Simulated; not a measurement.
## SiO$_{2}$: computed properties

Method: DFT PBE, scalar-relativistic, plane waves, PAW.

Settings: cutoff 420 eV, Γ-centred mesh 6×6×6 on the computed 9-atom cell, Gaussian smearing of 0.02 eV; no spin polarisation.

The structure is relaxed at this level of theory with its symmetry kept, and needn't be the ground state of this composition.

```
CELL_PARAMETERS angstrom
2.50485 -3.84427 0.00040
2.50485 3.84427 0.00040
-2.18419 0.00000 4.20816
ATOMIC_POSITIONS crystal
Si 0.32072 0.67928 0.00000
Si 0.67928 0.32072 0.00000
Si 0.50000 0.50000 0.50000
O 0.69447 0.69447 0.27149
O 0.54274 0.88163 0.78281
O 0.11837 0.45726 0.21719
O 0.45726 0.11837 0.21719
O 0.88163 0.54274 0.78281
O 0.30553 0.30553 0.72851
```

| Quantity | Value |
| --- | --- |
| Space group | C2/m (No. 12) |
| Volume per atom | 9.01 Å³ |
| Formation energy from the elements' standard states (uncorrected) | -2.500 eV/atom |
| Kohn–Sham band gap | 5.73 eV |
| Orbital (Löwdin) character of the top 1 eV of the valence band | O 2p 97 % |
| Orbital (Löwdin) character of the lowest 1 eV of the conduction band | Si 3s 50 %, O 2s 31 %, O 2p 11 % |
| Bader charge by site (e) | Si (2 in the cell) 3.25, Si (1 in the cell) 3.26, O (2 in the cell) -1.62, O (4 in the cell) -1.63 |

The cell was found from a structure generator's guess, not taken from experiment. Kohn–Sham gaps at this level usually fall short of measured ones. Löwdin shares on free-atom orbitals overweight diffuse shells in the empty bands.

Wall times with 9 atoms in the input, where recorded: PBE cell relaxation, 58 s; PBE single point, 2.5 min. They ran on one thread of Intel Xeon Platinum 8259CL (Skylake/Cascade Lake). Launch command: `dft run input.yaml --threads 1 --pin off --max-ram 2560MiB --backend cpu --events-out ev --progress --plain --runs-dir out`. This isn't a like-for-like benchmark. The hosts were shared with other jobs. The program was a development build.
